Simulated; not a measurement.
The calculation used an electronic-structure code, DFT PBE, scalar-relativistic, plane waves, PAW. The screen uses 420 eV, coarse Γ-centred meshes (up to 0.6 Å⁻¹ on the start cell), Gaussian smearing of 0.2 eV, tolerances of 0.08 eV/Å and 0.8 GPa and 16 steps at most, with the symmetry of each start kept. No spin polarisation. Energies are free energies per atom, good to about 0.1 eV/atom between metallic cells, end volumes are rough, and groups of ends are read at 0.1 Å.

Two trial cells of Ca4Ge2N, not yet relaxed:

A.

Space group I4/mmm (No. 139). a = 4.176 Å, b = 4.176 Å, c = 13.618 Å, α = 90.00°, β = 90.00°, γ = 90.00°
| atom | site | symmetry | x | y | z |
| --- | --- | --- | --- | --- | --- |
| Ca | 4c | mmm. | 0.0000 | 0.5000 | 0.0000 |
| Ca | 4e | 4mm | 0.0000 | 0.0000 | 0.1533 |
| Ge | 4e | 4mm | 0.0000 | 0.0000 | 0.3538 |
| N | 2a | 4/mmm | 0.0000 | 0.0000 | 0.0000 |

B.

Space group P-3m1 (No. 164). a = 3.850 Å, b = 3.850 Å, c = 11.800 Å, α = 90.00°, β = 90.00°, γ = 120.00°
```json
{"atom": "Ca", "site": "2d", "symmetry": "3m.", "x": "0.6667", "y": "0.3333", "z": "0.3850"}
{"atom": "Ca", "site": "2d", "symmetry": "3m.", "x": "0.6667", "y": "0.3333", "z": "0.8950"}
{"atom": "Ge", "site": "2c", "symmetry": "3m.", "x": "0.0000", "y": "0.0000", "z": "0.2500"}
{"atom": "N", "site": "1a", "symmetry": "-3m.", "x": "0.0000", "y": "0.0000", "z": "0.0000"}
```

Question: Which is lower as given, and which after relaxing?

Answer: As given, B is lower by 0.34 eV/atom. Relaxed, A is lower by 0.16 eV/atom, so the order turns round. A goes from I4/mmm at 17.0 Å³/atom to I4/mmm at 24.8 Å³/atom and gains 0.78 eV/atom. B goes from P-3m1 at 21.6 Å³/atom to P-3m1 at 24.9 Å³/atom and gains 0.28 eV/atom. The closest pair in A goes from Ca–N at 2.09 Å to Ca–N at 2.41 Å. The closest pair in B goes from Ca–N at 2.54 Å to Ca–N at 2.43 Å. At the end: counting Ge or N atoms around Ca (for each partner element, those within 1.25 times its shortest distance or 1.15 times the sum of covalent radii, where it is the nearest in units of that sum or under 1.3; a plus sign parts groups by distance over the sum of covalent radii; a slash parts the counts of unlike sites), A has Ca 2+4/6 and B has Ca 3/6.

Run times: of two of the runs behind this (PBE cell relaxation; inputs of 7 atoms), the shorter needed 88 s of wall time and the longer 1.9 min, on one thread of Intel Xeon at 2.7 GHz. Launch command: `dft run input.yaml --threads 1 --pin off --max-ram 2560MiB --backend cpu --events-out ev --progress --plain --runs-dir out`. The hosts were shared with other jobs. The program was a development build.
